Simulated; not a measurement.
# SiTe (P1): convergence with wavefunction cutoff

Aim: find how far wavefunction cutoff must go before the results for SiTe settle, at PBE. This setting moves, with any that are tied to it; all else stays.

All numbers are computed with an electronic-structure code; they aren't measurements. Logs are shortened: lines on timing, memory, paths and dates and some standing lists are left out, and cuts for length are marked.

## Step 1: The cell of the first run

The typed cell holds 2 atoms: a = 3.714 Å, b = 3.714 Å, c = 4.976 Å, α = 90.00°, β = 90.00°, γ = 120.00°.

The cell was built by a generator and needn't be a form met in nature.

The cell isn't the ideal one: atoms moved at random, drawn with an rms of 0.05 Å.

## Step 2: With wavefunction cutoff 200 eV

The input, input.yaml:

```yaml
crystal:
  lattice:
    - [3.71433588, 0.0, 0.0]
    - [-1.85716794, 3.21670923, 0.0]
    - [0.0, 0.0, 4.97637256]
  atoms:
    - { symbol: Si, position: [-0.007981, -0.0077, 0.502713] }
    - { symbol: Te, position: [0.000331, -0.012058, 0.002414] }
hamiltonian:
  xc: pbe
  pseudopotentials: { kind: paw }
kpoints:
  mp_grid: { grid: [6, 6, 4] }
scf:
  occupations: { method: methfessel_paxton, width: 0.1 }
output:
  forces: true
  stress: true
  eigenvalues: true
basis:
  ecutwfc: "200 eV"
```

Potentials or basis: built-in PAW.

Command:

```sh
$ dft run input.yaml --threads 2 --pin off --max-ram 5632MiB --backend cpu --events-out ev --progress --plain --runs-dir out
```

What it wrote:

```text
Warning: basis.ecutwfc = 200 eV is below the records' recommended 420 eV, and the density's cutoff is lower with it unless basis.ecutrho_ratio is high enough to keep the records' density cutoff: compare with a run at a higher cutoff
Warning: RAYON_NUM_THREADS=2 ignored (pool sized by the plan → 2); use --threads N
Engine: dft, x86_64-unknown-linux-gnu
Pseudopotentials: kind: paw
Pseudopotential: Si, paw, valence charge 4, recommended cutoff 420 eV (normal), Si.paw
Pseudopotential: Te, paw, valence charge 16, recommended cutoff 420 eV (normal), Te.paw
Functional definition: PBE
  parameter kappa = 0.804
  parameter beta = 0.06672455060314922
  exchange = pbe_x(kappa = kappa, mu = beta*pi^2/3)
  correlation = pbe_c(beta = beta)
Crystal: 2 atoms, lattice volume = 59.457 Å³
Basis set: ecut = 200 eV, 413 PW (Γ), exchange–correlation on 36×36×48 points (8 copies of the dense FFT grid, shifted against one another)
Bands: 14, of which v1, the nominal top of the filled ones, is band 10 counted from 1 (9 counted from 0)
Symmetry: 1 space group operations
Space group: P1 (ITA 1), of the structure as read, at distance tolerance 3.9e-5 Å
k-points: 76 of 144 (time reversal used)
Non-local potential: Si, projectors of the file, l = 0: 2, l = 1: 2, l = 2: 2
Non-local potential: Te, projectors of the file, l = 0: 2, l = 1: 2, l = 2: 2, l = 3: 2
PAW form: soft (Blöchl's): semilocal exchange-correlation on the pseudo side does not see the compensation charge
PAW one-centre angular grid: Si, 110 points (default); XC on 64 Gauss nodes
PAW one-centre angular grid: Te, 590 points (default); XC on 64 Gauss nodes
Initial density: superposition of atomic densities (neutral atoms: chi_scale 0, normalization atom), corrected by the library's trained network
Initial wavefunctions: pseudopotential atomic-orbital guess
Functional: x = pbe(κ = 0.804, μ = 0.2195149727645171), c = pbe(β = 0.06672455060314922)
SCF iter   1: F=—  HF=-7606.781706 eV  |F-HF|=—  |Δ(HF+E_count)|=         —  Δρ=3.88e-2  dr2=4.11e-1  ethr=1.77e-3  ⟨swp⟩=5.1  Hψ=5633  notcnv=0
preconditioner: auto → none  [metal: Δε(μ)=0.060 eV  Ē_g=8.791 eV  σ=0.100 eV  W_gap=0.48  n_scr=8 (ndim 8)  ℏωp=15.2 eV  f_vac=0.000  D(μ)=1.67/eV (n_scr^D=8)  sad-step TF]
SCF iter   2: F=—  HF=-7606.308189 eV  |F-HF|=—  |Δ(HF+E_count)|=   4.74e-1  S|Δr|=    0.00e0  Δρ=1.78e-2  dr2=9.31e-2  ethr=1.77e-3  ⟨swp⟩=2.0  Hψ=2726  notcnv=0  defer=5
SCF iter   3: F=—  HF=-7606.238314 eV  |F-HF|=—  |Δ(HF+E_count)|=   6.99e-2  S|Δr|=    0.00e0  Δρ=2.49e-3  dr2=4.93e-3  ethr=4.66e-4  ⟨swp⟩=2.2  Hψ=2324  notcnv=0  defer=5
SCF iter   4: F=—  HF=-7606.237813 eV  |F-HF|=—  |Δ(HF+E_count)|=   5.01e-4  S|Δr|=    0.00e0  Δρ=9.27e-4  dr2=2.25e-4  ethr=2.46e-5  ⟨swp⟩=1.1  Hψ=1071  notcnv=0  defer=5
SCF iter   5: F=—  HF=-7606.237855 eV  |F-HF|=—  |Δ(HF+E_count)|=   4.17e-5  S|Δr|=    0.00e0  Δρ=7.82e-5  dr2=1.80e-6  ethr=1.13e-6  ⟨swp⟩=2.3  Hψ=1412  notcnv=0  defer=5
SCF iter   6: F=—  HF=-7606.238449 eV  |F-HF|=—  |Δ(HF+E_count)|=   5.94e-4  S|Δr|=    0.00e0  Δρ=1.80e-5  dr2=2.44e-7  ethr=5.00e-10  ⟨swp⟩=7.6  Hψ=5702  notcnv=0
SCF iter   7: F=—  HF=-7606.238449 eV  |F-HF|=—  |Δ(HF+E_count)|=   1.41e-7  S|Δr|=    0.00e0  Δρ=9.53e-6  dr2=1.95e-7  ethr=5.00e-10  ⟨swp⟩=5.2  Hψ=4024  notcnv=0
SCF iter   8: F=-7606.238449 eV  HF=-7606.238449 eV  |F-HF|=2.78e-9  |Δ(HF+E_count)|=   5.32e-8  S|Δr|=    0.00e0  Δρ=1.89e-6  dr2=4.33e-9  ethr=5.00e-10  ⟨swp⟩=2.7  Hψ=3986  notcnv=0
SCF 1 converged in 8 iterations: F = -7606.238449 eV  dr2 = 4.33e-9
SCF converged after 8 iterations
Stability not checked: this state was not tested for a lower state beside it, because cold or Methfessel-Paxton smearing, or corrected tetrahedra, fill the levels in a way that the test cannot read (fill_not_monotonic; see scf.lower_state_search)
Free energy (F): -7606.238449 eV
Harris-Foulkes:  -7606.238449 eV  (|F-HF|=2.78e-9)
Internal energy: -7606.237741 eV  (E = F + TS)
E sigma→0 (E₀):  -7606.238272 eV
Entropy (-TS):   -0.000708 eV (-0.354 meV/atom)
Fermi energy:    6.459262 eV
--- Per-component energies (eV) ---
  E_band       = -304.256361
  E_kinetic    = 241.992374
  E_local      = -1607.692727  (includes V_loc(G=0)·N_el)
  E_nonlocal   = -288.830998
  E_hartree    = 946.254208
  E_xc         = -182.472356
  E_vxc        = -154.166479  (∫ρ·V_xc dr)
  E_paw        = -5171.048816  (= ΣΔE_a)
  E_vpaw       = -388.048812  (= ΣTr[D̂ρ^β])
  E_aug_tail   = -0.018852  (compensation charges beyond the density's cutoff)
  E_ewald      = -1544.420574
  E_smearing   = -0.000708  (= −TS)
  E_closure    = -0.000000  (closes the sum)
  Σ components = -7606.238449   (vs F -7606.238449, Δ=0.00e0)
--- Forces (eV/Å), atoms counted from 1 ---
  atom   1  Si    -0.01255210     0.00451865    -0.01605032
  atom   2  Te     0.01254601    -0.00451426     0.01605268
  max |Σ_I F_I| component: 6.09e-6 eV/Å
--- Stress (GPa, compression-positive) ---
       -3.561468       0.000967       0.001799
        0.000967      -3.559180      -0.000647
        0.001799      -0.000647      12.971708
  P = ⅓ Tr σ = 1.9504 GPa (19.504 kbar)
--- Band table (eV; the first three rows and the last of 76) ---
  k-point 0: bands = ["-32.1883", "-32.1282", "-32.1281", "-32.1079", "-32.1079", "-6.3777", "0.6421", "0.9315", "6.7459", "6.7466", "11.0471", "11.2433", "11.3389", "14.2924"]
  k-point 1: bands = ["-32.0915", "-32.0017", "-32.0016", "-31.9304", "-31.9304", "-6.1539", "-1.6511", "4.0974", "7.0473", "7.0482", "10.2608", "10.2770", "11.0925", "13.7054"]
  k-point 2: bands = ["-32.2153", "-31.8186", "-31.8185", "-31.7625", "-31.7625", "-5.8589", "-2.6887", "7.4849", "7.4919", "7.5687", "8.5238", "9.3737", "9.3775", "12.9391"]
  k-point 75: bands = ["-32.0538", "-32.0488", "-31.9540", "-31.9232", "-31.8194", "-4.7663", "-1.4485", "2.6346", "4.3413", "6.2270", "8.1200", "8.8812", "9.6635", "12.2326"]
```

Wall time 1 s (2 threads of Intel Xeon Platinum 8488C (Sapphire Rapids), shared host); peak memory 0.35 GiB.

Results:

* Free energy: -7606.2384 eV
* Pressure: 2.0 GPa
* Largest force: 0.021 eV/Å
* Band gap on the k mesh: none (metal or under the smearing width)

## Step 3: With wavefunction cutoff 250 eV

input.yaml, as its differences from that of step 2:

```diff
@@ -20,2 +20,2 @@
 basis:
-  ecutwfc: "200 eV"
+  ecutwfc: "250 eV"
```

Potentials or basis: built-in PAW.

Command:

```sh
$ dft run input.yaml --threads 2 --pin off --max-ram 5632MiB --backend cpu --events-out ev --progress --plain --runs-dir out
```

It took 1.1 s on 2 threads of Intel Xeon Platinum 8488C (Sapphire Rapids), shared host; peak memory 0.37 GiB.

Results:

| Item | Value |
| --- | --- |
| Free energy | -7612.9358 eV |
| Pressure | 2.3 GPa |
| Largest force | 0.021 eV/Å |
| Band gap on the k mesh | none (metal or under the smearing width) |

## Step 4: With wavefunction cutoff 300 eV

input.yaml, as its differences from that of step 3:

```diff
@@ -20,2 +20,2 @@
 basis:
-  ecutwfc: "250 eV"
+  ecutwfc: "300 eV"
```

Command:

```sh
$ dft run input.yaml --threads 2 --pin off --max-ram 5632MiB --backend cpu --events-out ev --progress --plain --runs-dir out
```

Wall time 1.3 s (2 threads of Intel Xeon Platinum 8488C (Sapphire Rapids), shared host); peak memory 0.4 GiB.

Results:

```
Free energy            : -7613.7467 eV
Pressure               : 2.3 GPa
Largest force          : 0.021 eV/Å
Band gap on the k mesh : none (metal or under the smearing width)
```

## Step 5: With wavefunction cutoff 350 eV

input.yaml, as its differences from that of step 4:

```diff
@@ -20,2 +20,2 @@
 basis:
-  ecutwfc: "300 eV"
+  ecutwfc: "350 eV"
```

Command:

```sh
$ dft run input.yaml --threads 2 --pin off --max-ram 5632MiB --backend cpu --events-out ev --progress --plain --runs-dir out
```

Wall time 1.5 s (2 threads of Intel Xeon Platinum 8488C (Sapphire Rapids), shared host); peak memory 0.41 GiB.

Results:

| Property | Result |
| --- | --- |
| Free energy | -7613.8165 eV |
| Pressure | 2.3 GPa |
| Largest force | 0.021 eV/Å |
| Band gap on the k mesh | none (metal or under the smearing width) |

## Step 6: With wavefunction cutoff 400 eV

input.yaml, as its differences from that of step 5:

```diff
@@ -20,2 +20,2 @@
 basis:
-  ecutwfc: "350 eV"
+  ecutwfc: "400 eV"
```

Potentials or basis: built-in PAW.

Command:

```sh
$ dft run input.yaml --threads 2 --pin off --max-ram 5632MiB --backend cpu --events-out ev --progress --plain --runs-dir out
```

Run time: 1.9 s. Hardware: 2 threads of Intel Xeon Platinum 8488C (Sapphire Rapids), shared host; peak memory 0.42 GiB.

The run converged. Its results:

| Item | Value |
| --- | --- |
| Free energy | -7613.8211 eV |
| Pressure | 2.3 GPa |
| Largest force | 0.021 eV/Å |
| Band gap on the k mesh | none (metal or under the smearing width) |

## Step 7: With wavefunction cutoff 450 eV

input.yaml, as its differences from that of step 6:

```diff
@@ -20,2 +20,2 @@
 basis:
-  ecutwfc: "400 eV"
+  ecutwfc: "450 eV"
```

Command:

```sh
$ dft run input.yaml --threads 2 --pin off --max-ram 5632MiB --backend cpu --events-out ev --progress --plain --runs-dir out
```

It took 2.2 s on 2 threads of Intel Xeon Platinum 8488C (Sapphire Rapids), shared host; peak memory 0.41 GiB.

The run converged. Its results:

```yaml
Free_energy: -7613.8223 eV
Pressure: 2.3 GPa
Largest_force: 0.021 eV/Å
Band_gap_on_the_k_mesh: none (metal or under the smearing width)
```

## Step 8: With wavefunction cutoff 500 eV

input.yaml, as its differences from that of step 7:

```diff
@@ -20,2 +20,2 @@
 basis:
-  ecutwfc: "450 eV"
+  ecutwfc: "500 eV"
```

Command:

```sh
$ dft run input.yaml --threads 2 --pin off --max-ram 5632MiB --backend cpu --events-out ev --progress --plain --runs-dir out
```

Wall time 2.4 s (2 threads of Intel Xeon Platinum 8488C (Sapphire Rapids), shared host); peak memory 0.46 GiB.

Results (log left out):

```
Free energy            : -7613.8228 eV
Pressure               : 2.3 GPa
Largest force          : 0.021 eV/Å
Band gap on the k mesh : none (metal or under the smearing width)
```

## Step 9: With wavefunction cutoff 600 eV

input.yaml, as its differences from that of step 8:

```diff
@@ -20,2 +20,2 @@
 basis:
-  ecutwfc: "500 eV"
+  ecutwfc: "600 eV"
```

Potentials or basis: built-in PAW.

Command:

```sh
$ dft run input.yaml --threads 2 --pin off --max-ram 5632MiB --backend cpu --events-out ev --progress --plain --runs-dir out
```

Run time: 3.5 s. Hardware: 2 threads of Intel Xeon Platinum 8488C (Sapphire Rapids), shared host; peak memory 0.49 GiB.

The run converged. Its results:

- Free energy: -7613.8230 eV
- Pressure: 2.3 GPa
- Largest force: 0.021 eV/Å
- Band gap on the k mesh: none (metal or under the smearing width)

## Step 10: With wavefunction cutoff 800 eV

input.yaml, as its differences from that of step 9:

```diff
@@ -20,2 +20,2 @@
 basis:
-  ecutwfc: "600 eV"
+  ecutwfc: "800 eV"
```

Command:

```sh
$ dft run input.yaml --threads 2 --pin off --max-ram 5632MiB --backend cpu --events-out ev --progress --plain --runs-dir out
```

It took 4.8 s on 2 threads of Intel Xeon Platinum 8488C (Sapphire Rapids), shared host; peak memory 0.48 GiB.

It converged, with:

```yaml
Free_energy: -7613.8231 eV
Pressure: 2.3 GPa
Largest_force: 0.021 eV/Å
Band_gap_on_the_k_mesh: none (metal or under the smearing width)
```

## Step 11: Result

| wavefunction cutoff | energy less the tightest run, at zero smearing (meV/atom) | pressure (GPa) | SCF cycles | CPU time (s) | peak memory (GiB) |
| --- | --- | --- | --- | --- | --- |
| 200 eV | 3792.41 | 1.95 | 8 | 1.8 | 0.35 |
| 250 eV | 443.65 | 2.28 | 6 | 1.9 | 0.37 |
| 300 eV | 38.18 | 2.31 | 7 | 2.4 | 0.4 |
| 350 eV | 3.27 | 2.31 | 8 | 2.9 | 0.41 |
| 400 eV | 0.97 | 2.30 | 8 | 3.7 | 0.42 |
| 450 eV | 0.36 | 2.30 | 8 | 4.3 | 0.41 |
| 500 eV | 0.15 | 2.30 | 8 | 4.7 | 0.46 |
| 600 eV | 0.05 | 2.30 | 8 | 6.7 | 0.49 |
| 800 eV | 0.00 | 2.30 | 8 | 9.3 | 0.48 |

Against the tightest run, the energy stays within 1 meV/atom from 400 eV on; the pressure stays within 0.1 GPa from 250 eV on. The tightest run that finished is the yardstick and may itself not be fully converged.
